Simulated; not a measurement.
This input for LaSb (rocksalt structure) was spoiled on purpose:

```yaml
crystal:
  lattice:
    - [0.0, 3.2804379651, 3.2804379651]
    - [3.2804379651, 0.0, 3.2804379651]
    - [3.2804379651, 3.2804379651, 0.0]
  atoms:
    - { symbol: La, position: [0.5, 0.5, 0.5] }
    - { symbol: Sb, position: [0.0, 0.0, 0.0] }
basis:
  ecutwfc: "520 ev"
  ecutrho_ratio: 4
kpoints:
  mp_grid: { grid: [10, 10, 10] }
hamiltonian:
  xc: r2scan
scf:
  occupations: { method: gaussian, width: 0.05 }
  max_iter: 100
output:
  forces: true
  stress: true
```

Launched as:
```sh
dft run input.yaml --threads 2 --pin off --max-ram 2662MiB --backend cpu --events-out ev --progress --plain --runs-dir out
```

Problem. What is wrong with it?

Solution. A cutoff in the wrong unit. Against the sound input: basis.ecutwfc: 500 → "520 ev" (the cap on iterations is only a precaution).

What the program printed:

```
Error: YAML parse error: error: line 10 column 12: unknown unit factor `ev` — a unit is read by its exact case: `eV` is a unit here, `ev` is not
  --> <input>:10:12
   |
```

The input was refused before any iteration. Cost: 0.03 s on 2 threads of Intel(R) Xeon(R) Platinum 8488C (Sapphire Rapids) (shared host), peak memory 0.027 GiB. The run before the change (r²SCAN, 500 eV, 10×10×10 mesh) gave:

| run | P (GPa) | gap on the mesh (eV) | cell moment (μB) | largest force component (eV/Å) |
| --- | --- | --- | --- | --- |
| sound | 0.1 | metal | – | 0.000 |

The start was a prototype's sites filled with these elements; the Crystallography Open Database holds the compound in this structure.
